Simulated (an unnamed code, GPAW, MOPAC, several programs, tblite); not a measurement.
Many methods on one cell: PAs (buckled honeycomb monolayer)

PAs as a buckled honeycomb monolayer, relaxed with r2SCAN in the unnamed code, was computed with several methods. The sheet's in-plane cell has a = 3.433 Å, b = 3.433 Å (γ = 120.0°), and its outermost atoms lie 1.30 Å apart along the normal. Around P lie 3 As at 2.37 Å; around As lie 3 P at 2.37 Å. Note: simulated data, non-magnetic, for a generated structure that need not be the stable one.

```
CELL_PARAMETERS angstrom
3.43350 0.00000 0.00000
-1.71675 2.97350 0.00000
0.00000 0.00000 26.28277
ATOMIC_POSITIONS crystal
P 0.33333 0.66667 0.32231
As 0.66667 0.33333 0.37173
```
Two periodic directions, a and b.

Gaps and times are for a single point on this cell. Times are rough, from shared hosts (Arm Neoverse V2), and each method has its own mesh and cell size. PM6 (MOPAC): levels, charges or heat of formation failed a check of plausibility, so no values are given. PM6 (MOPAC), PM7 (MOPAC), GFN1-xTB (tblite), GFN2-xTB (tblite) treat a cluster of cells at its zone centre, which samples few k points: where these miss a band edge, the gap comes out too large for that reason alone. Gaps from k meshes are read at a limited set of points (mesh, symmetry points, PBE's band edges), so each method's own least gap may be somewhat smaller. xTB and the PM methods were fitted mostly to molecules, and can miss a solid's gap by electronvolts. Minimal bases can be far off for gaps. GLLB-SC's gap includes the derivative discontinuity. d marks a direct gap, i an indirect one (no mark: not told apart), a dash a value that wasn't computed or didn't pass its checks.

| method | kind | gap (eV) | atoms computed | processor time |
| --- | --- | --- | --- | --- |
| GFN1-xTB (tblite) | tight binding | 1.77 | 18 | |
| GFN2-xTB (tblite) | tight binding | 2.08 | 18 | |
| PM6 (MOPAC) | semi-empirical | – | 18 | |
| PM7 (MOPAC) | semi-empirical | 4.36 | 18 | |
| light PBE (260 eV and a coarse mesh) | light plane-wave | 1.91 i | 2 | 2.4 s |
| PBE/single zeta (GPAW) | small basis | 1.98 i | 2 | |
| PBE | semilocal | 1.90 i | 2 | 7.5 s |
| r2SCAN | semilocal | 2.20 i | 2 | 22 s |
| GLLB-SC (GPAW) | model potential | 2.94 | 2 | |

Against r2SCAN (2.20 eV) and with closed or daggered gaps left aside, the nearest gap at the points sampled is that of GFN2-xTB (tblite) (-0.12 eV) and the farthest that of PM7 (MOPAC) (+2.16 eV). r2SCAN is only a yardstick of convenience: semilocal gaps usually lie below measured ones, which GLLB-SC and hybrids aim to mend.

Spin-orbit coupling is left out.
